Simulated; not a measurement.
Method: DFT PBE, scalar-relativistic, plane waves, PAW. All cells share a 420 eV cutoff and Γ-centred k meshes spaced at most about 0.3 Å⁻¹ (about 0.25 or finer for metals, 2π included). No spin polarisation.

Temperature and zero-point effects are left out.

Two relaxed structures of Zn₄SeO₃:

A.

```
Zn Se O
1.0
     4.89227    0.00000    0.00000
     0.00000    4.89227    0.00000
     0.00000    0.00000    4.89227
Zn Se O
4 1 3
Direct
  0.27737 0.27737 0.27737
  0.27737 0.72263 0.72263
  0.72263 0.27737 0.72263
  0.72263 0.72263 0.27737
  0.00000 0.00000 0.00000
  0.50000 0.50000 0.00000
  0.50000 0.00000 0.50000
  0.00000 0.50000 0.50000
```

B.

```
Zn Se O
1.0
    -2.46657    2.46657    4.77602
     2.46657   -2.46657    4.77602
     2.46657    2.46657   -4.77602
Zn Se O
4 1 3
Cartesian
  1.4010 1.4010 -1.3383
  1.0656 1.0656 3.4377
  1.0656 -1.0656 6.1143
  -1.0656 1.0656 6.1143
  0.0000 0.0000 0.0000
  0.0000 0.0000 4.7760
  2.4666 0.0000 2.3880
  0.0000 2.4666 2.3880
```

**Question.** Which would you expect to be lower, and how large is the difference?

**Answer.** B is lower, by 36 meV/atom. A has Se and O ordered on zinc blende sites, space group P-43m (No. 215), 14.6 Å³/atom and no gap on its mesh; B has Se and O ordered on zinc blende sites, space group I-42m (No. 121), 14.5 Å³/atom and a gap of 0.48 eV. In A, around Zn lie 3 O at 2.05 Å and 1 Se at 2.35 Å; Se has 4 Zn at 2.35 Å; O is surrounded by 4 Zn at 2.05 Å. In B, around Zn lie 3 O at 2.02–2.05 Å and 1 Se at 2.39 Å; Se has 4 Zn at 2.39 Å; around O on a site of symmetry -42m lie 4 Zn at 2.02 Å; 1 more site not described. Both come from invented guesses. The lowest form computed isn't among them: it has Se and O ordered on wurtzite sites, space group P6_3mc (No. 186), 14.6 Å³/atom and lies 14 meV/atom below the best shown.

Kohn–Sham gaps at this level usually fall short of measured ones. The zero gap of P-43m may come from the functional, which often closes small gaps. Cells relaxed within their symmetry can be saddle points. Some types were kept out of the candidates beforehand, so the set may lack a known form.
